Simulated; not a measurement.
Two states of CrWO3

```xyz
10
Lattice="5.1964 0.0000 0.0000 -2.5982 4.5002 0.0000 -2.5982 1.5001 4.3010" Properties=species:S:1:pos:R:3 pbc="T T T"
W     0.0000    0.0000    0.0000
W     0.0000    3.0001    2.1505
Cr   -2.5982    4.5002    2.8451
Cr    2.5982    1.5001    0.6946
O    -0.3300    1.5838    3.6765
O     1.3916    3.4225    3.6765
O    -1.0616    3.9941    3.6765
O     1.0616    0.9939    1.5260
O    -2.2682    3.0838    1.5260
O     1.2066    4.9226    1.5260
```

Level: PBE, with U = 3.54 eV and J = 0.91 eV on Cr d, U = 2.21 eV and J = 0.74 eV on W d (all-electron-ortho-atomic projectors); 420 eV; 4×4×4 Γ-centred mesh; fermi-dirac occupations (width 0.0946 eV); the program, fixed geometry.

State A: W1 up, W2 down, Cr3 up, Cr4 down (collinear spin). State B: W1 down, W2 up, Cr3 up, Cr4 down (collinear spin).

**Question.** Compare the two self-consistent states.

**Answer.** State B is lower by 6.9 meV an atom at zero smearing.

| state | free energy (meV/atom) | largest moment in a small sphere (μB) | net moment (μB/cell) | gap on mesh (eV) | pressure (GPa) | largest force (eV/Å) |
| --- | --- | --- | --- | --- | --- | --- |
| A | 6.9 | 2.11 | 0.00 | 1.43 | 25.8 | 2.50 |
| B | 0.0 | 2.10 | 0.00 | 1.60 | 25.5 | 2.54 |

Origin: a known structure type with other elements, at an estimated volume, so it need not be a known compound. Caveats: no spin-orbit coupling, which can shift this gap by tenths of an eV; atoms or cell far from equilibrium.

Of two timed runs behind this (inputs of 10 atoms), the shorter needed 43 s of wall time and the longer 44 s, on 2 threads (processor not recorded). The program was a development build.
